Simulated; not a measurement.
# LaAs (110): surface energy and levels, part 2 of 2

This session takes LaAs and sets out to compute energy, relaxation and work function or band edges of the (110) face.

DFT PBE, scalar-relativistic, plane waves, PAW. Earlier steps stand in the parts before.

## 5. Relaxing the (110) slab

input.yaml reads:

```yaml
crystal:
  lattice:
    - [4.3798773212, 0.0, 0.0]
    - [0.0, 6.1940819092, 0.0]
    - [0.0, 0.0, 23.7597546424]
  atoms:
    - { symbol: La, position: [0.5, 0.0, 0.3156598253] }
    - { symbol: As, position: [0.5, 0.5, 0.3156598253] }
    - { symbol: La, position: [0.0, 0.5, 0.4078299127] }
    - { symbol: As, position: [0.0, 0.0, 0.4078299127] }
    - { symbol: La, position: [0.5, 0.0, 0.5] }
    - { symbol: As, position: [0.5, 0.5, 0.5] }
    - { symbol: La, position: [0.0, 0.5, 0.5921700873] }
    - { symbol: As, position: [0.0, 0.0, 0.5921700873] }
    - { symbol: La, position: [0.5, 0.0, 0.6843401747] }
    - { symbol: As, position: [0.5, 0.5, 0.6843401747] }
basis:
  ecutwfc: 420
kpoints:
  mp_grid: { grid: [8, 6, 1] }
hamiltonian:
  xc: pbe
scf:
  occupations: { method: gaussian, width: 0.1 }
output:
  forces: true
  eigenvalues: true
  write_density: true
  write_potential: true
  elf: true
  volumetric_format: npy
relax:
  adjacent_minimum: "off"
  f_tol: 0.02
  max_steps: 60
efield:
  axis: 3
  dipole_correction: true
  ramp_width: 0.04
```

Command:

```
> dft run input.yaml --threads 2 --pin off --max-ram 5632MiB --backend cpu --events-out ev --progress --plain --runs-dir out
```

What it wrote:

```text
Warning: RAYON_NUM_THREADS=2 ignored (pool sized by the plan → 2); use --threads N
Engine: dft, aarch64-unknown-linux-gnu
Pseudopotentials: kind: paw
Pseudopotential: La, paw, valence charge 11, recommended cutoff 420 eV (normal), La.paw
Pseudopotential: As, paw, valence charge 15, recommended cutoff 420 eV (normal), As.paw
Functional definition: PBE
  parameter kappa = 0.804
  parameter beta = 0.06672455060314922
  exchange = pbe_x(kappa = kappa, mu = beta*pi^2/3)
  correlation = pbe_c(beta = beta)
Crystal: 10 atoms, lattice volume = 644.586 Å³
Basis set: ecut = 420 eV, 12581 PW (Γ), exchange–correlation on 60×90×320 points (8 copies of the dense FFT grid, shifted against one another)
Bands: 78, of which v1, the nominal top of the filled ones, is band 65 counted from 1 (64 counted from 0)
Symmetry: 4 space group operations
k-points: 20 of 48
Non-local potential: La, projectors of the file, l = 0: 3, l = 1: 2, l = 2: 2, l = 3: 3
Non-local potential: As, projectors of the file, l = 0: 2, l = 1: 2, l = 2: 3, l = 3: 1
PAW form: soft (Blöchl's): semilocal exchange-correlation on the pseudo side does not see the compensation charge
PAW one-centre angular grid: La, 590 points (default); XC on 64 Gauss nodes
PAW one-centre angular grid: As, 590 points (default); XC on 64 Gauss nodes
Initial density: superposition of atomic densities (neutral atoms: chi_scale 0, normalization atom), corrected by the library's trained network
Initial wavefunctions: pseudopotential atomic-orbital guess
Functional: x = pbe(κ = 0.804, μ = 0.2195149727645171), c = pbe(β = 0.06672455060314922)
SCF iter   1: F=—  HF=-55542.849430 eV  |F-HF|=—  |Δ(HF+E_count)|=         —  Δρ=1.46e-3  dr2=1.97e-2  ethr=1.77e-3  p=0.000 e·Å  D=1.22e-13 V/Å  ΔV_dip=-0.00 eV  dr2_dipole=1.02e-8  V_vac-E_F(+/−)=3.21/3.21 eV  ⟨swp⟩=8.3  Hψ=6368  notcnv=0
efield: sawtooth ramp at fractional position 0.9800 (placed from the atoms, in the widest stretch of the axis that holds none; the zero of the levels goes with the place), width 0.0400; the density the first Hamiltonian is built on has a dipole p = 0.000 e·Å; the dipole correction subtracts the counter field D = 1.22e-13 V/Å, which shifts the + side's vacuum level by -0.00 eV against the − side's; the planar-averaged density in the ramp window peaks in size at 4.9e-5 e/Å³
preconditioner: auto → LDOS  [metal: Δε(μ)=0.018 eV  Ē_g=4.674 eV  σ=0.100 eV  W_gap=0.10  n_scr=104 (ndim 8)  ℏωp=9.3 eV  f_vac=0.482  D(μ)=2.75/eV (n_scr^D=6)  β→1.0]
SCF iter   2: F=—  HF=-55542.850236 eV  |F-HF|=—  |Δ(HF+E_count)|=   8.05e-4  Δρ=1.03e-3  dr2=1.61e-2  ethr=1.52e-5  p=0.000 e·Å  D=3.82e-5 V/Å  ΔV_dip=-0.00 eV  dr2_dipole=5.84e-9  V_vac-E_F(+/−)=3.11/3.11 eV  ⟨swp⟩=3.1  Hψ=2944  notcnv=0  defer=129
SCF iter   3: F=—  HF=-55542.846170 eV  |F-HF|=—  |Δ(HF+E_count)|=   4.07e-3  Δρ=2.31e-4  dr2=7.37e-4  ethr=1.24e-5  p=0.000 e·Å  D=1.02e-5 V/Å  ΔV_dip=-0.00 eV  dr2_dipole=5.47e-9  V_vac-E_F(+/−)=3.11/3.11 eV  ⟨swp⟩=2.9  Hψ=2514  notcnv=0  defer=129
SCF iter   4: F=—  HF=-55542.846254 eV  |F-HF|=—  |Δ(HF+E_count)|=   8.39e-5  Δρ=7.96e-5  dr2=1.08e-4  ethr=5.67e-7  p=-0.000 e·Å  D=-1.85e-6 V/Å  ΔV_dip=0.00 eV  dr2_dipole=1.80e-10  V_vac-E_F(+/−)=3.12/3.12 eV  ⟨swp⟩=2.0  Hψ=2870  notcnv=0  defer=127
SCF iter   5: F=—  HF=-55542.846255 eV  |F-HF|=—  |Δ(HF+E_count)|=   1.20e-6  Δρ=2.99e-5  dr2=1.09e-5  ethr=8.34e-8  p=-0.000 e·Å  D=-1.09e-8 V/Å  ΔV_dip=0.00 eV  dr2_dipole=1.89e-11  V_vac-E_F(+/−)=3.12/3.12 eV  ⟨swp⟩=2.0  Hψ=2741  notcnv=0  defer=127
SCF iter   6: F=-55542.846260 eV  HF=-55542.846262 eV  |F-HF|=1.73e-6  |Δ(HF+E_count)|=   6.74e-6  Δρ=1.56e-5  dr2=4.71e-6  ethr=7.69e-9  p=-0.000 e·Å  D=-5.71e-7 V/Å  ΔV_dip=0.00 eV  dr2_dipole=1.21e-11  V_vac-E_F(+/−)=3.12/3.12 eV  ⟨swp⟩=22.0  Hψ=16347  notcnv=0
SCF 1 converged in 6 iterations: F = -55542.846260 eV  dr2 = 4.71e-6
relax step   1: F+E_penalty+E_count = -55542.84626015 eV  Δ(F+E_penalty+E_count) = +0.000e0 eV  max|allowed force component| = 9.799e-1 eV/Å  Δτ_max = 0.0000 Å  (6 SCF iters, dr2 threshold 1.00e-5 eV, accepted)
[... 12 lines left out ...]
relax step   2: F+E_penalty+E_count = -55543.03061330 eV  Δ(F+E_penalty+E_count) = -1.844e-1 eV  max|allowed force component| = 3.494e-1 eV/Å  Δτ_max = 0.1947 Å  (6 SCF iters, dr2 threshold 6.00e-5 eV, accepted)
[... 11 lines left out ...]
relax step   3: F+E_penalty+E_count = -55543.05912071 eV  Δ(F+E_penalty+E_count) = -2.851e-2 eV  max|allowed force component| = 5.094e-2 eV/Å  Δτ_max = 0.0480 Å  (7 SCF iters, dr2 threshold 7.63e-6 eV, accepted)
[... 9 lines left out ...]
relax step   4: F+E_penalty+E_count = -55543.05992469 eV  Δ(F+E_penalty+E_count) = -8.040e-4 eV  max|allowed force component| = 1.650e-2 eV/Å  Δτ_max = 0.0086 Å  (6 SCF iters, accepted)
WARN: The output density's exchange-correlation potential varies sharply where the density is thin. Do not read a vacuum level from v_tot or v_xc, or from such a field of the output density. On a cell that repeats whose density bears no net charge and no dipole along the vacuum's axis use v_es (v_loc + v_h of the components); under efield.dipole_correction with no amplitude use v_es + v_field, which holds any external_charges[].barrier, or the levels of the report's work_function block, which leave it out; under a non-zero efield.amplitude the vacuum is tilted and has no level; on a cell that repeats and bears such a dipole with no correction it is tilted too, and efield.dipole_correction with no amplitude gives each side of its ramp a level where efield: is served; in a cell that repeats whose density bears a net charge (total_charge, or a fill off its count) it is curved and has none; of a slab under crystal.periodic whose density bears no net charge use v_es, which has a level on each side, short of where the two are joined; of another it falls or rises all the way out and has none; of a slab beside external_charges read slab_vacuum_level instead, which it has where they leave it neutral. The grid or the basis barely resolves most such structure, and the values can differ between equally converged runs; as a rule a tighter scf.convergence.dr2_threshold does not remove it. Where the density itself ripples (under the LDA too) a higher basis.ecutwfc lessens it. The files hold the spikes' plane waves up to the density's cutoff. Files: v_tot_of_output_density and the like, and their columns of v_z.tsv (output.write_potential); v_xc_of_output_density and the like, and their columns of v_comp_z.tsv (output.write_potential_components). Measured: with its Gaussian average of σ = 0.25 Å subtracted twice, the exchange-correlation potential is over 0.1 eV at 312 of the grid points where the equally averaged density (valence and model cores) is under 1e-3 e/Å³, and 1.05 eV at the most among them, at an averaged density of 7.9e-8 e/Å³. The input density's (outcome.potential() and, of a run that writes arrays, v_tot and v_xc) is over 0.1 eV, so measured, at 22 points of its own thin density, 0.204 eV at the most. See output.write_potential in the manual, Limitations
SCF converged after 6 iterations
Free energy (F): -55543.059925 eV
Harris-Foulkes:  -55543.059925 eV  (|F-HF|=4.86e-9)
Internal energy: -55543.044402 eV  (E = F + TS)
E sigma→0 (E₀):  -55543.052163 eV
Entropy (-TS):   -0.015523 eV (-1.552 meV/atom)
Fermi energy:    2.885361 eV
Dipole field:    D = -0.000000 V/Å  (p = -0.000001 e·Å, saw-weighted, corrected)
Work function:   Φ+ = 3.3424 eV   Φ− = 3.3424 eV
Levels:          The Fermi level and band energies are counted from a zero that moves with the ramp; work functions are not
--- Per-component energies (eV) ---
  E_band       = -2298.404904
  E_kinetic    = 1469.523092
  E_local      = -79023.503234  (includes V_loc(G=0)·N_el)
  E_nonlocal   = -2873.983709
  E_hartree    = 39210.406625
  E_xc         = -1090.601404
  E_vxc        = -1130.926495  (∫ρ·V_xc dr)
  E_paw        = -36260.015237  (= ΣΔE_a)
  E_vpaw       = 839.646842  (= ΣTr[D̂ρ^β])
  E_aug_tail   = 0.000042  (compensation charges beyond the density's cutoff)
  E_efield     = 0.000000  (sawtooth field / dipole correction)
  E_vefield    = 0.000000  (∫n·V_field dr)
  E_ewald      = 23025.129422
  E_smearing   = -0.015523  (= −TS)
  E_closure    = 0.000000  (closes the sum)
  Σ components = -55543.059925   (vs F -55543.059925, Δ=0.00e0)
--- Forces (eV/Å), atoms counted from 1 ---
  atom   1  La     0.00000000     0.00000000     0.00133365
  atom   2  As     0.00000000     0.00000000     0.01556780
  atom   3  La    -0.00000000     0.00000000    -0.01650258
  atom   4  As    -0.00000000     0.00000000    -0.00546688
  atom   5  La     0.00000000     0.00000000     0.00000019
  atom   6  As    -0.00000000     0.00000000    -0.00000038
  atom   7  La     0.00000000     0.00000000     0.01650262
  atom   8  As     0.00000000     0.00000000     0.00546694
  atom   9  La    -0.00000000     0.00000000    -0.00133401
  atom  10  As    -0.00000000     0.00000000    -0.01556685
  max |Σ_I F_I| component: 5.01e-7 eV/Å
--- Band table (eV; the first three rows and the last of 20) ---
  k-point 0: bands = ["-31.7053", "-31.7052", "-31.6975", "-31.6969", "-31.6918", "-31.6917", "-31.6869", "-31.6868", "-31.6829", "-31.6829", "-31.4030", "-31.4023", "-31.3936", "-31.3899", "-31.3845", "-31.0713", "-31.0713", "-31.0668", "-31.0668", "-31.0589", "-31.0589", "-31.0548", "-31.0548", "-31.0499", "-31.0499", "-30.2323", "-30.2323", "-29.7976", "-29.2930", "-29.2895", "-14.1566", "-14.1229", "-13.9361", "-13.9350", "-13.8197", "-13.8162", "-13.5875", "-13.5374", "-13.4559", "-13.1722", "-13.1148", "-13.0853", "-13.0275", "-12.9135", "-12.8995", "-7.2433", "-6.8732", "-6.7453", "-6.1872", "-6.0574", "-0.0216", "0.5866", "0.8745", "0.9765", "1.2897", "1.3206", "1.4313", "1.5619", "1.6678", "1.8651", "2.2868", "2.5024", "2.5632", "2.5914", "2.8256", "3.0388", "3.8593", "3.8668", "4.0526", "4.0597", "4.1657", "4.2558", "4.3238", "4.3589", "4.4018", "4.4514", "4.4534", "4.4542"]
[... 3 lines left out ...]
--- Relaxed structure (4 steps of the walk, 4 accepted, 0 SCFs on fresh bases) ---
  F+E_penalty+E_count = -55543.05992469 eV   max|allowed force component| = 1.650e-2 eV/Å
  atoms:
    - { symbol: La, position: [0.5, 0.0, 0.3223918162462116] }
    - { symbol: As, position: [0.5, 0.5, 0.31741790865001424] }
    - { symbol: La, position: [-1.654328387065106e-18, 0.5, 0.40599869394430765] }
    - { symbol: As, position: [-1.4711890088384641e-18, 0.0, 0.40620141564511186] }
    - { symbol: La, position: [0.5, 0.0, 0.4999999995314395] }
    - { symbol: As, position: [0.5, 0.5, 0.4999999989208771] }
    - { symbol: La, position: [1.654327844725669e-18, 0.5, 0.594001305455363] }
    - { symbol: As, position: [1.471194368142721e-18, 0.0, 0.5937985902872404] }
    - { symbol: La, position: [0.5, 0.0, 0.6776081874515396] }
    - { symbol: As, position: [0.5, 0.5, 0.6825820838678958] }
```

Run time: 5.8 min. Hardware: 2 threads of Arm Neoverse V1, shared host; peak memory 1.3 GiB.

The steps of the relaxation:

| step | energy from step 1 (eV/cell) | largest force component (eV/Å) |
| --- | --- | --- |
| 1 | 0.0000 | 0.9799 |
| 2 | -0.1844 | 0.3494 |
| 3 | -0.2129 | 0.0509 |
| 4 | -0.2137 | 0.0165 |

Step 1 is the start.

From the log: work function 3.34 eV.

Plane-averaged electrostatic potential energy of an electron across the slab, counted from the Fermi level:

z (Å), V (eV) and a bar:
```
     1.78       3.34 ##############################
     2.08       3.34 ##############################
     2.67       3.34 ##############################
     2.97       3.34 ##############################
     3.56       3.34 ##############################
     3.86       3.34 ##############################
     4.16       3.33 ##############################
     4.75       3.30 ##############################
     5.05       3.25 ##############################
     5.35       3.17 #############################
     5.94       2.70 ############################
     6.24       2.07 ##########################
     6.83      -1.96 ############
     7.13      -4.51 ###
     7.42      -5.25 #
     8.02      -5.52 
     8.32      -3.80 ######
     8.91      -3.48 #######
     9.21      -5.30 #
     9.50      -5.41 
    10.10      -5.08 ##
    10.39      -2.94 #########
    10.99      -1.69 #############
    11.29      -4.30 ####
    11.58      -5.44 
    12.18      -5.44 
    12.47      -4.30 ####
    12.77      -1.69 #############
    13.36      -2.94 #########
    13.66      -5.08 ##
    14.26      -5.41 
    14.55      -5.30 #
    14.85      -3.48 #######
    15.44      -3.80 ######
    15.74      -5.52 
    16.33      -5.25 #
    16.63      -4.51 ###
    16.93      -1.96 ############
    17.52       2.07 ##########################
    17.82       2.70 ############################
    18.41       3.17 #############################
    18.71       3.25 ##############################
    19.01       3.30 ##############################
    19.60       3.33 ##############################
    19.90       3.34 ##############################
    20.20       3.34 ##############################
    20.79       3.34 ##############################
    21.09       3.34 ##############################
    21.68       3.34 ##############################
    21.98       3.34 ##############################
```

Density in a lattice plane of the grid's cell (edges 6.19 and 23.76 Å, at 0.500 of the third edge), which holds La and As.

Ten even steps from ' ' (0.00 e/Å³) to '@' (29.33 e/Å³):
```
            
            
            
            
            
      --    
            
            
            
      @@    
            
            
            
      --    
            
            
            
            
            
            
```
Columns run along the first of these edges and rows up along the second, over one cell in 6 and 20 even steps from the bottom left corner. Atoms in the plane (fractional): La at (0.00, 0.32), As at (0.50, 0.32), La at (0.00, 0.50), As at (0.50, 0.50), La at (0.00, 0.68), As at (0.50, 0.68).

ELF in the same plane.

Ten even steps from ' ' (0.00) to '@' (0.77):
```
            
            
            
    ::::::  
..  %%@@%%  
##**@@--@@**
@@++@@##@@++
....::::::..
**  ##@@##  
  @@@@::@@@@
**  ##@@##  
....::::::..
@@++@@##@@++
##**@@--@@**
..  %%@@%%  
    ::::::  
            
            
            
            
```
Columns run along the first of these edges and rows up along the second, over one cell in 6 and 20 even steps from the bottom left corner. Atoms in the plane (fractional): La at (0.00, 0.32), As at (0.50, 0.32), La at (0.00, 0.50), As at (0.50, 0.50), La at (0.00, 0.68), As at (0.50, 0.68).

Both are smooth fields of the valence electrons: close to the nuclei they are not physical.

The highest ELF values outside the cores: 0.78 beside As, off the lines to its neighbours, 1.3 Å from As.

## 6. Surface energy and levels of (110)

γ = (E_slab − N E_bulk) / (2A); here N = 10 and A = 27.13 Å².

|  | as cut | relaxed |
| --- | --- | --- |
| surface energy, mean of both faces | 1.18 J/m² | 1.11 J/m² |
| work function | 3.12 eV | 3.34 eV |
| dipole along +c (e·Å/cell) | 0.000 | 0.000 |

Spacings of the planes, from the bottom up:

```csv
plane,atoms,"spacing to the next, as cut (Å)",relaxed (Å),change (%),rumpling (Å)
1,LaAs,2.190,2.048,-6.5,0.118
2,LaAs,2.190,2.231,+1.9,0.005
3,LaAs,2.190,2.231,+1.9,0.000
4,LaAs,2.190,2.048,-6.5,0.005
5,LaAs,,,,0.118
```

## 7. Results

The summary covers parts 1 to 2.

| quantity | value |
| --- | --- |
| surface energy, (110), cut with LaAs on top | 1.11 J/m² |
| work function, (110), cut with LaAs on top | 3.34 eV |

On (110) the top spacing contracts by 6.5 %, and relaxation gains 0.063 J/m² a face. The top plane rumples by 0.12 Å. Spin-orbit coupling is left out for La.
